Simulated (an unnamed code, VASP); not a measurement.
**MgS: VASP beside the unnamed code**

Contents of INCAR:

```
PREC = Accurate
ENCUT = 520
EDIFF = 1E-7
ISMEAR = 0
SIGMA = 0.1
LREAL = False
LASPH = True
NELM = 100
ALGO = Normal
ISIF = 2
LWAVE = False
LCHARG = False
GGA = CA
NBANDS = 16
```

KPOINTS

```
Automatic mesh
0
Gamma
  4 4 4
```

File POSCAR:

```
MgS
1.0
    3.9554811115      0.0000000000      0.0000000000
    0.0000000000      5.5938950236      0.0000000000
    0.0000000000      0.0000000000      3.9554811227
Mg S
2 2
Direct
    0.0000000000      0.0000000000      0.0000000000
    0.5000000000      0.5000000000      0.4999970000
    0.5000000000      0.2500000000      0.0000000000
    0.0000000000      0.7500000000      0.4999970000
```

Input for the unnamed code:

```yaml
crystal:
  lattice:
    - [3.9554811115, 0.0, 0.0]
    - [0.0, 5.5938950236, 0.0]
    - [0.0, 0.0, 3.9554811227]
  atoms:
    - { symbol: Mg, position: [0.0, 0.0, 0.0] }
    - { symbol: S, position: [0.5, 0.25, 0.0] }
    - { symbol: Mg, position: [0.5, 0.5, 0.499997] }
    - { symbol: S, position: [0.0, 0.75, 0.499997] }
basis:
  ecutwfc: 420
kpoints:
  mp_grid: { grid: [4, 4, 4] }
hamiltonian:
  xc: lda
  pseudopotentials: { kind: paw, paw: { folder: soft_1 } }
scf:
  occupations: { method: gaussian, width: 0.1 }
output:
  forces: true
  stress: true
  eigenvalues: true
```

The cell was built by a generator and needn't be a form met in nature.

Alike in both runs: task single point; functional LDA; k mesh 4 × 4 × 4; occupations gaussian, width 0.1 eV; no spin polarisation.

|  | VASP | unnamed code |
| --- | --- | --- |
| version | VASP 6.6.1 | unnamed code |
| potentials or method | VASP PAW LDA potentials, release 64 (Mg, S) | scalar-relativistic, plane waves, PAW |
| plane-wave cutoff (eV) | 520 | 420 |
| valence electrons in the cell | 16 | 32 |

|  | VASP | unnamed code | unnamed code less VASP |
| --- | --- | --- | --- |
| gap on the k mesh at the Fermi level (eV) | 3.37 | 3.36 | -0.012 |
| least direct gap on the mesh (eV) | 3.37 | 3.36 | -0.012 |
| pressure (GPa) | -0.3 | 0.0 | +0.34 |

The two sets of potentials don't hold the same shells in valence. The unnamed code warned: «pseudo_functional_mismatch».

Caveats: the run breaks the cell's symmetry a little (VASP). As with any semilocal functional, this LDA gap is likely too small. A k mesh can miss the band edges.

How long it took:

|  | VASP | unnamed code |
| --- | --- | --- |
| wall time | not given | 1.1 s |
| run on | 1 core | 4 threads |
| processor | Intel Xeon Platinum 8488C (Sapphire Rapids) | Intel Xeon Platinum 8259CL (Skylake/Cascade Lake) |
| launch command | `mpirun -np 1 vasp_std > vasp.out` | `dft run input.yaml --threads 4 --pin off --max-ram 10240MiB --backend cpu --events-out ev --progress --plain --runs-dir out` |

Each time is that of a single run on a host shared with other jobs, which can slow it. A run may also have computed things that aren't shown. The unnamed code was a development build.
